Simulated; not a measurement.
A crystal relaxed with r2SCAN has space group I4/mmm (No. 139) and a = 4.459 Å, c = 8.824 Å.

| atom | site | x | y | z |
| --- | --- | --- | --- | --- |
| Sc | 4d | 0.0000 | 0.5000 | 0.2500 |
| N | 4c | 0.0000 | 0.5000 | 0.0000 |
| Sc | 2a | 0.0000 | 0.0000 | 0.0000 |
| N | 4e | 0.5000 | 0.5000 | 0.2468 |
| Xx | 2b | 0.5000 | 0.5000 | 0.0000 |

r2SCAN gives a direct gap of 0.96 eV at Γ. With HSE06 the gap is 1.63 eV and direct, at Γ. The PBE gap is direct at Γ: 0.57 eV. Meshes: r2SCAN 8×8×8, HSE06 6×6×6, PBE 8×8×8. r2SCAN's ε∞ is 9.3 along x and y, 9.2 along z.

Task: Which element is Xx?
A. Ga
B. Al
C. Tl
D. B

Result: A. Xx is Ga: Sc3GaN4, ordered on the rocksalt lattice (I4/mmm) with 8 atoms a cell. Sc is surrounded by 6 N at 2.21–2.23 Å; N is surrounded by 4 Sc at 2.21–2.23 Å and 2 Ga at 2.23 Å; Sc is surrounded by 6 N at 2.23 Å; N is surrounded by 1 Ga at 2.18 Å and 5 Sc at 2.23 Å; Ga is surrounded by 6 N at 2.18–2.23 Å.

Spin-unpolarised throughout. Whether this structure exists isn't addressed.

Spin-orbit coupling is left out.

For a response run the program warns that the ground state's bands aren't all converged, so ε∞ carries an extra error.

Run times: 7 timed runs behind this (inputs of 8 atoms) needed 7 s to 2.3 min of wall time each (median 38 s), on 2 threads of AMD EPYC 7R13 (Zen 3), plus one NVIDIA H100 GPU for 3 of the runs. The hosts were shared, so the times are rough. The program was a development build.
